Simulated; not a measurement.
System: HfBr3, a cell derived from the structure in space group 194 by a strain and random displacements, 8 atoms in the cell.

Level of theory: PBE, plane waves, PAW datasets (earlier set, tuned by hand).

Cutoff 680 eV; k-mesh 4×1×1 Γ-centred; Fermi–Dirac smearing of 0.15 eV; no spin polarisation; no spin–orbit coupling.

```xyz
8
Lattice="0.0135 0.0344 3.4020 10.1065 -0.1033 0.0399 -5.1427 8.8170 0.0680" Properties=species:S:1:pos:R:3:forces:R:3 pbc="T T T" pressure_GPa=2.04
Hf    5.0758    7.7040    1.3705   -0.8055    0.4259   -0.0998
Hf    5.0763    1.9251    3.1415    0.4659    0.2150   -1.7997
Br    3.2866    6.6976    3.0307   -0.0559   -0.0835    0.2170
Br   -3.2825    6.9446    3.0409    0.8815   -0.5775   -0.0365
Br    0.0927    1.0512    2.9628   -0.0419    0.2405   -0.0716
Br    6.8933    2.9187    1.2275    0.1126    0.1060    0.6437
Br    3.3700    2.9777    1.3335   -0.4848    0.2092    0.4776
Br   -0.0033    8.7021    1.3775   -0.0718   -0.5357    0.6693
```

Forces are in eV/Å.

```yaml
Largest_force: 1.871 eV/Å on Hf2
Smearing_term_TS: 41.0 meV/atom
Valence_electrons: 154
Irreducible_k-points: 3
```

The stress includes the program's correction for the finite plane-wave basis.

The k-mesh is coarse, so these values belong to this mesh and can lie far from the converged ones.
